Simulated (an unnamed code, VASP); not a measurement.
## Two plane-wave programs on SnGe

Contents of INCAR:

```
SYSTEM = SnGe
  PREC = Accurate
  ENCUT = 520
  EDIFF = 1E-7
  ISMEAR = -1
  SIGMA = 0.05
  LREAL = .FALSE.
  LASPH = .TRUE.
  NELM = 100
  ALGO = Normal
  ISIF = 2
  LWAVE = .FALSE.
  LCHARG = .TRUE.
  GGA = PE
  LELF = .TRUE.
  LVHAR = .TRUE.
  NBANDS = 21
```

The input KPOINTS:

```
Automatic mesh
0
G
  8 8 8
  0 0 0
```

File POSCAR:

```
SnGe
1.0
    0.0000000000      2.9011000000      2.9011000000
    2.9011000000      0.0000000000      2.9011000000
    2.9011000000      2.9011000000      0.0000000000
Sn Ge
1 1
Direct
    0.5000000000      0.5000000000      0.5000000000
    0.0000000000      0.0000000000      0.0000000000
```

File input.yaml:

```yaml
crystal:
  lattice:
    - [0.0, 2.9011, 2.9011]
    - [2.9011, 0.0, 2.9011]
    - [2.9011, 2.9011, 0.0]
  atoms:
    - { symbol: Sn, position: [0.5, 0.5, 0.5] }
    - { symbol: Ge, position: [0.0, 0.0, 0.0] }
hamiltonian:
  xc: pbe
  pseudopotentials: { kind: paw }
kpoints:
  mp_grid: { grid: [8, 8, 8] }
scf:
  occupations: { method: fermi_dirac, width: 0.05 }
output:
  forces: true
  stress: true
  eigenvalues: true
```

The cell was built by a generator and needn't be a form met in nature.

Alike in both runs: task single point; functional PBE; k mesh 8 × 8 × 8; occupations fermi-dirac, width 0.05 eV; no spin polarisation.

|  | VASP | unnamed code |
| --- | --- | --- |
| version | VASP 6.6.1 | unnamed code |
| potentials or method | VASP PAW PBE potentials, release 64 (Sn_d, Ge_d) | unnamed-code PAW |
| plane-wave cutoff (eV) | 520 | 420 |
| valence electrons in the cell | 28 | 28 |

```csv
,VASP,unnamed code,unnamed code less VASP
gap on the k mesh at the Fermi level (eV),none,none,-
pressure (GPa),-0.1,0.0,+0.04
```

A gap of «none» marks a metal or a gap that the smearing closes. The functional is the same, so the differences come from potentials, cutoffs and numerics.

How long it took:

- unnamed code: 1.1 s of wall time on 1 thread of an Intel Xeon at 2.3 GHz, started by `dft run input.yaml --threads 1 --pin off --max-ram 3584MiB --backend cpu --events-out ev --progress --plain --runs-dir out`.

Each time is that of a single run on a host shared with other jobs, which can slow it. A time includes anything else that the run computed. The unnamed code was a development build. These times show the scale of the cost.
